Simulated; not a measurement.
ZnCdTe2, ordered on the zincblende lattice (P-4m2) with 4 atoms a cell, relaxed with r2SCAN: 4 runs, each a calculation of independent-particle optics. The symmetry is P-4m2 (No. 115, tetragonal); a = 4.464 Å, c = 6.382 Å in the conventional setting, 31.79 Å³ an atom. Zn is surrounded by 4 Te at 2.67 Å; Te is surrounded by 2 Zn at 2.67 Å and 2 Cd at 2.82 Å; Cd is surrounded by 4 Te at 2.82 Å. Values at 0 K without nuclear motion; spin polarisation is off, and the phase may be a hypothetical one.

```xyz
4
Lattice="4.4640 0.0000 0.0000 0.0000 4.4640 0.0000 0.0000 0.0000 6.3820" Properties=species:S:1:pos:R:3 pbc="T T T"
Zn    0.0000    0.0000    0.0000
Te    0.0000    2.2320    1.4663
Cd    2.2320    2.2320    3.1910
Te    2.2320    0.0000    4.9157
```

On meshes this coarse, single peaks can be features of the mesh. No local fields, no excitons; the zone sum runs over the cells of the mesh, and ε∞ includes the bands left out of the spectrum. Up to four peaks are listed, those above 15 % of the tallest and inside the complete range; the four can differ from row to row. Rows marked drawn have settings drawn at random (some not listed).

```json
{"functional": "PBE", "k mesh": "4×4×4", "broadening (eV)": "0.1", "scissors (eV)": "0.00", "range (eV)": "0–12", "settings": "chosen", "direct gap on the mesh before scissors (eV)": "0.82", "ε∞ xx": "9.46", "ε∞ yy": "9.46", "ε∞ zz": "9.47", "complete up to (eV)": "12.0", "tallest peaks of mean ε₂ (eV)": "2.70 4.50 5.75"}
{"functional": "r2SCAN", "k mesh": "4×4×4", "broadening (eV)": "0.1", "scissors (eV)": "0.00", "range (eV)": "0–12", "settings": "chosen", "direct gap on the mesh before scissors (eV)": "1.34", "ε∞ xx": "7.89", "ε∞ yy": "7.89", "ε∞ zz": "7.95", "complete up to (eV)": "12.0", "tallest peaks of mean ε₂ (eV)": "3.20 4.85 6.15"}
{"functional": "PBE", "k mesh": "4×4×4", "broadening (eV)": "0.1", "scissors (eV)": "0.93 (to HSE06)", "range (eV)": "0–12", "settings": "chosen", "direct gap on the mesh before scissors (eV)": "0.82", "ε∞ xx": "7.73", "ε∞ yy": "7.73", "ε∞ zz": "7.77", "complete up to (eV)": "12.0", "tallest peaks of mean ε₂ (eV)": "3.65 5.40 6.70"}
{"functional": "LDA", "k mesh": "4×4×2", "broadening (eV)": "0.05", "scissors (eV)": "0.60", "range (eV)": "0–20", "settings": "drawn", "direct gap on the mesh before scissors (eV)": "0.58", "ε∞ xx": "8.91", "ε∞ yy": "8.91", "ε∞ zz": "8.91", "complete up to (eV)": "20.0", "tallest peaks of mean ε₂ (eV)": "3.10 5.00 6.30"}
```

No spin-orbit coupling is included; it can move band edges with weight on the heavy atoms by tenths of an eV.

Cost: 4 timed runs behind this (inputs of 4 atoms) needed 62 s to 1.8 min of wall time each, on 4 threads of Arm Neoverse N1. Launch command: `dft run input.yaml --threads 4 --pin off --max-ram 3686MiB --backend cpu --events-out ev --progress --plain --runs-dir out`. The hosts were shared, so the times are rough. The program was a development build.
